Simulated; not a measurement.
Level of theory: DFT PBE, scalar-relativistic, plane waves, PAW, and for the lanthanide a 4f-in-core norm-conserving potential. Settings: cutoff 630 eV, Γ-centred meshes spaced at most about 0.3 Å⁻¹, and about 0.25 Å⁻¹ or finer for metals (2π included), Gaussian smearing. No spin polarisation.

All energies are static (0 K, no zero-point motion).

Question: Order these relaxed structures of Dy₃Be₂Se by energy, lowest first, with the energy over the lowest of them.
A.

Space group P6/mmm (No. 191). a = 5.053 Å, b = 5.053 Å, c = 5.658 Å, α = 90.00°, β = 90.00°, γ = 120.00°
```
atom  site  symmetry       x       y       z
  Dy    2d      -6m2  0.3333  0.6667  0.5000
  Dy    1a     6/mmm  0.0000  0.0000  0.0000
  Be    2c      -6m2  0.3333  0.6667  0.0000
  Se    1b     6/mmm  0.0000  0.0000  0.5000
```

B.

Space group P6/mmm (No. 191). a = 6.661 Å, b = 6.661 Å, c = 3.937 Å, α = 90.00°, β = 90.00°, γ = 120.00°
```tsv
atom	site	symmetry	x	y	z
Dy	3g	mmm	0.5000	0.0000	0.5000
Be	2c	-6m2	0.3333	0.6667	0.0000
Se	1a	6/mmm	0.0000	0.0000	0.0000
```

C.

Space group P4/mmm (No. 123). a = 3.493 Å, b = 3.493 Å, c = 10.125 Å, α = 90.00°, β = 90.00°, γ = 90.00°
| atom | site | symmetry | x | y | z |
| --- | --- | --- | --- | --- | --- |
| Dy | 2h | 4mm | 0.5000 | 0.5000 | 0.1770 |
| Dy | 1d | 4/mmm | 0.5000 | 0.5000 | 0.5000 |
| Be | 2g | 4mm | 0.0000 | 0.0000 | 0.3540 |
| Se | 1a | 4/mmm | 0.0000 | 0.0000 | 0.0000 |

Answer: C (0 meV/atom), A (321 meV/atom), B (782 meV/atom). All come from invented guesses.

Cells relaxed within their symmetry can be saddle points. Some structure types and database cells were kept out of the candidates from the start, so a known form may be missing.

The lanthanide is trivalent by construction, without f bands, f moments or other valences.
